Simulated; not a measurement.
# ZnS: a single point and what it writes

The system is ZnS, a database entry, slightly rescaled. Wanted, at the geometry given: its forces and stress, its levels, and how its atoms share the electrons.

Computed, not measured: unnamed code, DFT, PBEsol, no spin polarisation, plane waves, PAW.

**Measured values to compare with.**

A printed reference work, monograph reports, for a bulk crystal of ZnS at 4 K: band gap 3.911 eV (direct).

The runs below are set against these values where they give the same quantity.

## 1. The cell

The structure is hexagonal, space group P6_3mc (No. 186). The conventional cell has a = 3.840 Å, b = 3.840 Å, c = 6.284 Å, α = 90.00°, β = 90.00°, γ = 120.00°. Zn (site symmetry 3m) is surrounded by 4 S at 2.35 to 2.36 Å. Around S (site symmetry 3m) lie 4 Zn at 2.35 to 2.36 Å.

The coordinates stand in the input below.

Its first density is an earlier solution for the same cell, read from a checkpoint.

## 2. The run

input.yaml reads:

```yaml
crystal:
  lattice:
    - [3.84016738, 0.0, 0.0]
    - [-1.92008369, 3.32567906, 0.0]
    - [0.0, 0.0, 6.28381926]
  atoms:
    - { symbol: Zn, position: [0.3333, 0.6667, 0.0] }
    - { symbol: Zn, position: [0.6666, 0.3333, 0.5] }
    - { symbol: S, position: [0.3333, 0.6667, 0.375] }
    - { symbol: S, position: [0.6666, 0.3333, 0.875] }
  symmetry: { tolerance: 0.0003 }
kpoints:
  mp_grid: { grid: [8, 8, 4], shift: [0, 0, 0] }
  band_path:
    path:
      - [0.0, 0.0, 0.0]
      - [0.50000019, -2.6e-07, 0.0]
      - [0.33333346, 0.33333294, 0.0]
      - [0.0, 0.0, 0.0]
      - [0.0, 0.0, 0.5]
      - [0.50000019, -2.6e-07, 0.5]
      - [0.33333346, 0.33333294, 0.5]
      - [0.0, 0.0, 0.5]
      - [0.50000019, -2.6e-07, 0.5]
      - [0.50000019, -2.6e-07, 0.0]
      - [0.33333346, 0.33333294, 0.5]
    npoints: 6
magnetization:
  spin_polarized: false
scf:
  occupations: { method: fermi_dirac }
  lower_state_search: "off"
  max_iter: 200
hamiltonian:
  pseudopotentials: { kind: paw }
  xc: pbesol
basis:
  ecutwfc: 420
  fft_grid_basis: typed
output:
  forces: true
  stress: true
  eigenvalues: true
  bader: true
  populations: true
  elf: true
  write_potential: true
  volumetric_format: npy
  dos:
    e_range: [-12, 8]
    de: 0.05
    projected: { site_lists: { S: [S], Zn: [Zn] } }
checkpoint:
  read: saved_state
```

The log of the run:

```text
Warning: the atoms were moved onto the symmetric positions of the space group found under crystal.symmetry.tolerance 3.0e-4 (fractional; no operation is sought that the atoms, as they stand in a round, miss by more than twice it, and no atom is moved by as much as it), and the run uses the moved positions. Before a round's move an operation carried an atom to 1.92e-4 Å from where it should land, the largest such distance. Atom 0 (counting from 0) moved farthest, by 2.22e-4 Å; the longest move in fractions of the cell, of whichever atom, is 0.24 of the tolerance, in 1 round. To run the atoms as typed, lower crystal.symmetry.tolerance until the operations that they miss are no longer found, or set crystal.symmetry.detect: false (a key that needs symmetry detection or time reversal refuses this as the deck is read). The positions used, in the order of the run's atom list: position: [0.3333333333333333, 0.6666666666666666, 0.0]; position: [0.6666666666666667, 0.3333333333333333, 0.5]; position: [0.3333333333333333, 0.6666666666666666, 0.375]; position: [0.6666666666666667, 0.3333333333333333, 0.875]; The lattice was moved too: crystal.lattice misses the space group found at crystal.symmetry.tolerance 3.0e-4 in a digit that the deck types, which is why this is a warning: making the lattice exact moves one of its numbers by a whole unit of that number's last typed decimal, or more. The operation that it misses by the most changes a squared length by the fraction 1.79e-6. The run uses the lattice that is a stretch of the typed one, with no rotation, onto the one that keeps every operation to a double's rounding (on a very oblique basis the stretch itself rounds by more); the deck's lattice vector that moved farthest moved by 1.99e-6 Å. To run the lattice as typed, set crystal.symmetry.tolerance under 1.79e-6, the least fraction by which an operation that the lattice misses changes a squared length (the same key also sets how far an atom may lie from its image, so lowering it can lose operations that the atoms keep only within it), or set crystal.symmetry.detect: false, as for the atoms. crystal.lattice made exact, in Å and degrees: [[3.8401653905298168, 0.0, 0.0], [-1.9200826952649084, 3.3256807829326114, 0.0], [0.0, 0.0, 6.28381926]]. Pasted over the deck's crystal.lattice, beside positions in fractional coordinates, it runs the same cell (given as lengths and angles, that cell in the form's own orientation, a rigid turn of the misfit's size from the one run here, for which a checkpoint.post_process_only pass over this run's state can be refused: where this run relaxes nothing, give such a pass this deck's own crystal.lattice, as typed; behind a relaxation, as crystal.lattice, the state's own cell, identity.cell in its checkpoint.json), and a matrix so pasted ends this notice, except on a very skew basis of the lattice, where the rounding of the pasted numbers themselves can read as a misfit: the cell is then moved again, and that move is told again. The lattice as run is in this notice's lattice.as_run_ang field (Run.prep()["deck_notices"] in Python, the deck_notice line of an events file, deck_notices of dft run --dry-run=json, or deck_notices in record.json in the deck's checkpoint.write directory).
Warning: checkpoint.read: basis.xc_grid differs: saved 1, current 2 (points along each axis for each point of the dense box; where the key is left out runs that use forces, runs that use the stress, dielectric runs by a finite field, finite-displacement phonons, runs of phonons.displacement_patterns under a GGA or a meta-GGA, phonons by method: dfpt, dielectric runs by the response, runs on support functions, runs on PAW files under a meta-GGA or a hybrid on one, runs at kind: all_electron or under a hybrid on a GGA, runs under a text's formulas of a gradient, and runs on PAW files that evaluate rPW86 or Becke's exchange or LYP's correlation can take a finer level, which can go by the root key accuracy; a number is taken as typed: the saved number, typed, holds this deck to the state's level, where the deck is accepted there); the SCF iterates at this deck's level from the saved density; a trajectory continued from that state goes on on another energy surface; basis.xc_grid: 1, typed and accepted, keeps it on the saved one
Warning: RAYON_NUM_THREADS=1 ignored (pool sized by the plan → 1); use --threads N
Engine: dft, aarch64-unknown-linux-gnu
Pseudopotentials: kind: paw
Pseudopotential: Zn, paw, valence charge 12, recommended cutoff 420 eV (normal), Zn.paw
Pseudopotential: S, paw, valence charge 6, recommended cutoff 420 eV (normal), S.paw
Functional definition: PBEsol
  exchange = pbesol_x
  correlation = pbesol_c
Crystal: 4 atoms, lattice volume = 80.252 Å³
Basis set: ecut = 420 eV, 1545 PW (Γ), exchange–correlation on 54×54×90 points (8 copies of the dense FFT grid, shifted against one another)
Bands: 22, of which v1, the nominal top of the filled ones, is band 18 counted from 1 (17 counted from 0)
Symmetry: 12 space group operations
Space group: P63mc (ITA 186), of the structure as read, at distance tolerance 1.3e-3 Å
k-points: 30 of 256 (time reversal used)
Non-local potential: Zn, projectors of the file, l = 0: 2, l = 1: 2, l = 2: 3, l = 3: 1
Non-local potential: S, projectors of the file, l = 0: 2, l = 1: 2, l = 2: 2
PAW form: soft (Blöchl's): semilocal exchange-correlation on the pseudo side does not see the compensation charge
PAW frozen core: Zn, regenerated for the run's functional, and the local potential with it (the file was generated under x = pbe(κ = 0.804, μ = 0.2195149727645171), c = pbe(β = 0.06672455060314922))
PAW frozen core: S, regenerated for the run's functional, and the local potential with it (the file was generated under x = pbe(κ = 0.804, μ = 0.2195149727645171), c = pbe(β = 0.06672455060314922))
PAW one-centre angular grid: Zn, 590 points (default); XC on 64 Gauss nodes
PAW one-centre angular grid: S, 110 points (default); XC on 64 Gauss nodes
Initial density: read from a saved state, or passed on in memory by an earlier SCF of this step, an earlier step, the calling program or the single point that the run made first
Initial wavefunctions: pseudopotential atomic-orbital guess
Functional: x = pbesol(κ = 0.804, μ = 0.12345679012345678), c = pbesol(β = 0.046)
iter 1 solved again at ethr=3.51e-7 eV; its pass at ethr=3.10e-3 eV (dr2=1.26e-4 eV) is discarded
SCF iter   1: F=—  HF=-8334.837061 eV  |F-HF|=—  |Δ(HF+E_count)|=         —  Δρ=5.13e-4  dr2=1.70e-4  ethr=3.51e-7  ⟨swp⟩=3.0  Hψ=4832  notcnv=0
preconditioner: auto → Resta (q_TF=auto, 2.387 Å⁻¹)  ε∞=6.6  [insulator: Δε(μ)=1.973 eV  Ē_g=10.475 eV  σ=0.100 eV  W_gap=1.00  n_scr=22 (ndim 8)  ℏωp=24.9 eV  f_vac=0.037  D(μ)=0.00/eV (n_scr^D=0)  ε∞_Penn≈6.6]
SCF iter   2: F=—  HF=-8334.837134 eV  |F-HF|=—  |Δ(HF+E_count)|=   7.32e-5  Δρ=2.45e-4  dr2=4.21e-5  ethr=3.51e-7  ⟨swp⟩=2.8  Hψ=1166  notcnv=0
SCF iter   3: F=—  HF=-8334.837149 eV  |F-HF|=—  |Δ(HF+E_count)|=   1.45e-5  Δρ=1.06e-4  dr2=6.75e-6  ethr=1.17e-7  ⟨swp⟩=2.0  Hψ=1159  notcnv=0
SCF iter   4: F=—  HF=-8334.837147 eV  |F-HF|=—  |Δ(HF+E_count)|=   1.60e-6  Δρ=4.05e-5  dr2=1.37e-6  ethr=1.88e-8  ⟨swp⟩=2.0  Hψ=1126  notcnv=0
SCF iter   5: F=—  HF=-8334.837148 eV  |F-HF|=—  |Δ(HF+E_count)|=   3.04e-7  Δρ=9.97e-6  dr2=1.08e-7  ethr=3.80e-9  ⟨swp⟩=3.0  Hψ=1287  notcnv=0
SCF iter   6: F=-8334.837148 eV  HF=-8334.837148 eV  |F-HF|=9.35e-9  |Δ(HF+E_count)|=   1.01e-7  Δρ=2.66e-6  dr2=7.42e-9  ethr=2.78e-10  ⟨swp⟩=7.6  Hψ=4037  notcnv=0
SCF 1 converged in 6 iterations: F = -8334.837148 eV  dr2 = 7.42e-9
NSCF: frozen V_eff on 61 k-points
SCF converged after 6 iterations
Free energy (F): -8334.837148 eV
Harris-Foulkes:  -8334.837148 eV  (|F-HF|=9.35e-9)
Internal energy: -8334.837145 eV  (E = F + TS)
E sigma→0 (E₀):  -8334.837147 eV
Entropy (-TS):   -0.000002 eV (-0.001 meV/atom)
Fermi energy:    6.569532 eV
--- Per-component energies (eV) ---
  E_band       = -0.343238
  E_kinetic    = 475.056378
  E_local      = -4111.663833  (includes V_loc(G=0)·N_el)
  E_nonlocal   = 1288.554427
  E_hartree    = 1715.247646
  E_xc         = -462.909343
  E_vxc        = -278.911625  (∫ρ·V_xc dr)
  E_paw        = -4751.153053  (= ΣΔE_a)
  E_vpaw       = -803.877307  (= ΣTr[D̂ρ^β])
  E_aug_tail   = -0.000708  (compensation charges beyond the density's cutoff)
  E_ewald      = -2489.687267
  E_core_change = 1.718608  (= ΣΔE_core)
  E_smearing   = -0.000002  (= −TS)
  E_closure    = -0.000000  (closes the sum)
  Σ components = -8334.837148   (vs F -8334.837148, Δ=0.00e0)
--- Forces (eV/Å), atoms counted from 1 ---
  atom   1  Zn    -0.00000000     0.00000000     0.00174867
  atom   2  Zn     0.00000000    -0.00000000     0.00174867
  atom   3  S      0.00000000     0.00000000    -0.00174683
  atom   4  S      0.00000000    -0.00000000    -0.00174683
  max |Σ_I F_I| component: 3.69e-6 eV/Å
--- Stress (GPa, compression-positive) ---
       -3.094056       0.000000       0.000000
        0.000000      -3.094056       0.000000
        0.000000       0.000000      -2.939950
  P = ⅓ Tr σ = -3.0427 GPa (-30.427 kbar)
--- Band table (eV; the first three rows and the last of 30) ---
  k-point 0: bands = ["-7.5742", "-6.6522", "-0.8248", "-0.8145", "-0.8145", "-0.7361", "-0.7361", "-0.3905", "-0.3905", "-0.3154", "-0.3154", "-0.1626", "0.2220", "4.6054", "4.6054", "5.4182", "5.4838", "5.4838", "7.4602", "8.4089", "11.6809", "11.6809"]
  k-point 1: bands = ["-7.4573", "-6.8093", "-0.8310", "-0.8067", "-0.8067", "-0.7515", "-0.7515", "-0.5903", "-0.3767", "-0.3767", "-0.3234", "-0.3234", "1.1430", "4.3048", "4.7245", "4.7245", "5.3443", "5.3443", "8.3775", "8.5603", "11.6345", "11.7748"]
  k-point 2: bands = ["-7.1530", "-7.1530", "-0.7993", "-0.7993", "-0.7828", "-0.7828", "-0.7828", "-0.7828", "-0.3472", "-0.3472", "-0.3472", "-0.3472", "2.6347", "2.6347", "5.0243", "5.0243", "5.0243", "5.0243", "8.8541", "8.8541", "12.1223", "12.1223"]
  k-point 29: bands = ["-6.4304", "-6.4304", "-0.7149", "-0.7149", "-0.6449", "-0.6449", "-0.4813", "-0.4813", "-0.3706", "-0.3706", "-0.0582", "-0.0582", "0.7813", "0.7813", "2.6522", "2.6522", "4.1543", "4.1543", "9.7766", "9.7766", "11.6710", "11.6710"]
--- Löwdin populations: 4 sites ---
  site symbol       q [e]
     0     Zn     10.7328
     1     Zn     10.7328
     2      S      7.0648
     3      S      7.0648
  spilling = 0.011245 (of n_electrons = 36.000000)
--- Bader charges: 4 sites ---
  site symbol  charge [e]  shift [e]
     0     Zn      0.8643     0.0025
     1     Zn      0.8643     0.0025
     2      S     -0.8643     0.0025
     3      S     -0.8643     0.0025
  estimated error of the sums over rays = 3.4e-4 e
```

Run time: 40 s. Hardware: 1 thread, shared host; peak memory 0.35 GiB.

## 3. How far from equilibrium

The largest force is 0.002 eV/Å.

Principal stresses (compression positive): -3.09, -3.09, -2.94 GPa; their mean, the pressure, is -3.04 GPa.

## 4. The band path (bands.tsv)

Levels near the valence-band top on the mesh at the path's corners (eV):

```
point  band 16  band 17  band 18  band 19  band 20  band 21
    Γ    -0.07     0.00     0.00     1.98     2.92     6.20
    M    -2.19    -1.65    -0.87     3.54     4.10     5.00
    K    -2.28    -2.28    -2.05     4.18     5.75     5.75
    Γ    -0.07     0.00     0.00     1.98     2.92     6.20
    A    -0.46    -0.46    -0.46     3.37     3.37     6.64
    L    -1.59    -1.58    -1.58     3.41     3.41     5.11
    H    -3.00    -1.31    -1.31     4.37     4.37     6.20
    A    -0.46    -0.46    -0.46     3.37     3.37     6.64
    L    -1.59    -1.58    -1.58     3.41     3.41     5.11
    M    -2.19    -1.65    -0.87     3.54     4.10     5.00
    H    -3.00    -1.31    -1.31     4.37     4.37     6.20
```

The same bands between the corners:

```
distance (1/Å)  band 18  band 19
          0.00     0.00     1.98
          0.31    -0.22     3.14
          0.63    -0.66     3.75
          0.94    -0.87     3.54
          1.13    -1.20     4.13
          1.31    -1.78     4.37
          1.49    -2.05     4.18
          1.85    -1.25     4.83
          2.22    -0.38     3.41
          2.58     0.00     1.98
          2.75    -0.06     2.50
          2.91    -0.24     3.18
          3.08    -0.46     3.37
          3.40    -0.78     4.23
          3.71    -1.33     3.77
          4.03    -1.58     3.41
          4.21    -1.42     3.76
          4.39    -1.34     4.23
          4.57    -1.31     4.37
          4.93    -1.48     4.38
          5.30    -0.95     4.50
          5.66    -0.46     3.37
          5.98    -0.78     4.23
          6.29    -1.33     3.77
          6.61    -1.58     3.41
          6.77    -1.24     3.21
          6.94    -0.97     3.60
          7.11    -0.87     3.54
          7.35    -1.30     3.96
          7.60    -1.35     4.19
          7.85    -1.31     4.37
```

## 5. States by energy

Counts of states in windows (eV from the Fermi level; tetrahedra), total and projected:

```
from    to  total   S p  Zn s  Zn d
-5.5  -5.0   1.10  0.59  0.22  0.21
-5.0  -4.5   0.63  0.37  0.09  0.11
-4.5  -4.0   0.78  0.57  0.06  0.09
-4.0  -3.5   1.12  0.89  0.05  0.11
-3.5  -3.0   1.54  1.30  0.04  0.13
-3.0  -2.5   1.77  1.51  0.03  0.14
-2.5  -2.0   2.25  1.96  0.02  0.18
-2.0  -1.5   1.06  0.93  0.00  0.09
-1.5  -1.0   0.27  0.24  0.00  0.02
-1.0  -0.5   0.00  0.00  0.00  0.00
-0.5   0.0   0.00  0.00  0.00  0.00
 0.0   0.5   0.00  0.00  0.00  0.00
 0.5   1.0   0.00  0.00  0.00  0.00
 1.0   1.5   0.01  0.00  0.00  0.00
 1.5   2.0   0.04  0.01  0.02  0.00
```

On the mesh the valence top lies at -1.09 eV and the conduction bottom at 0.89 eV on this scale.

## 6. Charges

Gathered by element (positive charge: electrons given up): Löwdin charges also hold the electrons that the projection spills.

```
element  atoms  Bader charge (e)  Bader volume (Å³)  Löwdin charge (e)
     Zn      2             +0.86               14.1              +1.27
      S      2             -0.86               26.1              -1.07
```

Löwdin charges rest on a small set of atomic orbitals that misses 1.1 % of the electrons, so they need not add up to the cell's charge and can differ from Bader's even in sign.

## 7. Real-space fields

Maps in the plane spanned by a and c at height 0.667 along b (axes of the input's cell), one cell: a runs left to right (12 points from zero), c bottom to top (19 points), 90° apart. Inside the augmentation spheres the fields are the smooth ones.

Valence density. Ten steps from '0' (0.00 e/Å³) to '9' (46.10 e/Å³), finer at the low end (step k begins (100^(k/10) - 1)/99 of the way up):
```
012575210010
001222100111
000010000111
000000000000
000000000000
000000000000
000000000000
000000000000
001111100000
012222210000
112212211000
012202210000
012222210000
011222110000
001111100000
000111000000
001222100000
012575210000
013797310000
```

ELF. Ten even steps from '0' (0.00) to '9' (0.88):
```
521000125777
622111226888
631121136777
531111135676
310000013454
100000001222
101111101111
124565421111
258888852111
489989984111
699515996212
699202996212
689646986202
479999974101
257898752000
122222221000
112111211101
211000112232
321000123565
```

Atoms within 0.2 Å of the plane, in fractions of a and c: Zn at (0.33, 0.00), S at (0.33, 0.38).

At the density minimum on some short contacts:

```
contact  length (Å)  minimum at (fraction)  density (e/Å³)   ELF
 Zn1–S4       2.352                   0.45           0.464  0.33
```

## 8. Outcome

| quantity | value |
| --- | --- |
| largest force | 0.002 eV/Å |
| pressure | -3.0 GPa |
| formation energy (elements from separate runs) | -0.81 eV/atom |
| gap (mesh and path) | 1.98 eV, direct |
| Bader charges | Zn +0.86, S -0.86 e |

**Reading.** The levels show a gap of 1.98 eV, direct at the points sampled. Gaps from semilocal functionals tend to lie below the measured ones. Against the elements' reference phases (Zn hcp, alpha-S8 (Fddd); separate runs with the same functional) the formation energy is -0.81 eV per atom, so it is bound against them, though other compounds may compete. The pressure of -3.0 GPa says the cell is too large. Zn loses most charge (+0.86 e on average) and S gains most (-0.86 e).

Measured gap of ZnS: 3.911 eV (direct; 4 K; a printed reference work, monograph). This calculation gives 1.98 eV (-49.5 %). The calculation is for zero temperature, without spin-orbit coupling, at a pressure of -3.0 GPa, and reads a Kohn-Sham gap on the points sampled.
